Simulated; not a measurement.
## LiAlCl₄ (F-43m) at 2 levels of theory

One geometry, relaxed with PBE; plane waves with PAW potentials, scalar-relativistic. No spin polarisation. Gaps are the least over mesh and band path; pressure is positive in compression.

```cif
data_structure
_symmetry_space_group_name_H-M 'F-43m'
_symmetry_Int_Tables_number 216
_cell_length_a 10.5146
_cell_length_b 10.5146
_cell_length_c 10.5146
_cell_angle_alpha 90.000
_cell_angle_beta 90.000
_cell_angle_gamma 90.000
_cell_volume 1162.46
loop_
_atom_site_label
_atom_site_type_symbol
_atom_site_symmetry_multiplicity
_atom_site_Wyckoff_symbol
_atom_site_fract_x
_atom_site_fract_y
_atom_site_fract_z
_atom_site_occupancy
Li1 Li 4 a 0.00000 0.00000 0.00000 1
Al1 Al 4 d 0.25000 0.25000 0.75000 1
Cl1 Cl 16 e 0.13169 0.36831 0.63169 1
```

```
level  cutoff (eV)  k mesh  gap (eV)  pressure (GPa)
  PBE          420   4×4×4      5.39             0.0
```

What comes out on the same cell with r2SCAN?

```json
{"level": "r2SCAN", "cutoff (eV)": "500", "k mesh": "4×4×4", "gap (eV)": "6.26", "pressure (GPa)": "-0.4"}
```

The cell was found from a structure generator's guess, not taken from experiment.

Wall times with 6 atoms in the input, where recorded: PBE cell relaxation, 22 s; PBE single point, 94 s; r2SCAN single point, 2.4 min. They ran on one thread of Arm Neoverse V1. Each time covers all that its run computed. The hosts were shared with other jobs. The program was a development build.
